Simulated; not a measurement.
Level of theory: DFT PBE, scalar-relativistic, plane waves, PAW. Settings: cutoff 420 eV, Γ-centred meshes spaced at most about 0.3 Å⁻¹, and about 0.25 Å⁻¹ or finer for metals (2π included), Gaussian smearing. No spin polarisation.

Temperature and zero-point effects are left out.

Question: Which of these relaxed structures of LiY₃ is the lowest in energy?
A.

```
Li Y
1.0
    -3.12407    3.12407    3.12407
     3.12407   -3.12407    3.12407
     3.12407    3.12407   -3.12407
Li Y
1 3
Cartesian
  0.0000 0.0000 0.0000
  3.1241 0.0000 0.0000
  0.0000 3.1241 0.0000
  0.0000 0.0000 3.1241
```

B.

```
Li Y
1.0
     3.63385    0.00000    0.00000
     0.00000    3.63385    0.00000
     0.00000    0.00000    8.82898
Li Y
1 3
Direct
  0.00000 0.00000 0.00000
  0.50000 0.50000 0.77978
  0.00000 0.00000 0.50000
  0.50000 0.50000 0.22022
```

C.

```
Li Y
1.0
     7.04012    0.00000    0.00000
    -3.52006    6.09692    0.00000
     0.00000    0.00000    5.58767
Li Y
2 6
Direct
  0.33333 0.66667 0.25000
  0.66667 0.33333 0.75000
  0.83188 0.66375 0.25000
  0.16812 0.83188 0.75000
  0.33625 0.16812 0.25000
  0.16812 0.33625 0.75000
  0.83188 0.16812 0.25000
  0.66375 0.83188 0.75000
```

D.

```
Li Y
1.0
     6.61453    0.00000    0.00000
    -3.30726    5.72835    0.00000
     0.00000    0.00000    3.22051
Li Y
1 3
Direct
  0.00000 0.00000 0.00000
  0.50000 0.00000 0.50000
  0.00000 0.50000 0.50000
  0.50000 0.50000 0.50000
```

E.

```
Li Y
1.0
     6.22970    0.00000    0.00000
     0.00000    6.22970    0.00000
     0.00000    0.00000    6.22970
Li Y
2 6
Direct
  0.00000 0.00000 0.00000
  0.50000 0.50000 0.50000
  0.00000 0.50000 0.25000
  0.00000 0.50000 0.75000
  0.25000 0.00000 0.50000
  0.75000 0.00000 0.50000
  0.50000 0.75000 0.00000
  0.50000 0.25000 0.00000
```

Answer: B. The next of these, C, lies 120 meV/atom higher. Forms: B P4/mmm; C Ni3Sn (D0_19) type, P6_3/mmc; E A15 type, Pm-3n; D P6/mmm; A Im-3m. Counting all near atoms (those within 1.25 times the shortest distance at each site; a plus sign parts nearer from farther groups; a slash parts the counts of unlike sites): B has Li 8+4, Y 4+9/12+2; C has Li 12, Y 12; E has Li 12, Y 2+12; D has Li 2+12, Y 6+4; A has Li 6, Y 6. All come from invented guesses. Even the lowest of the cells shown lies +0.06 eV/atom against the elements.

For metals, differences of a few meV/atom aren't resolved. Cells relaxed within their symmetry can be saddle points. Some structure types and database cells were kept out of the candidates from the start, so a known form may be missing.
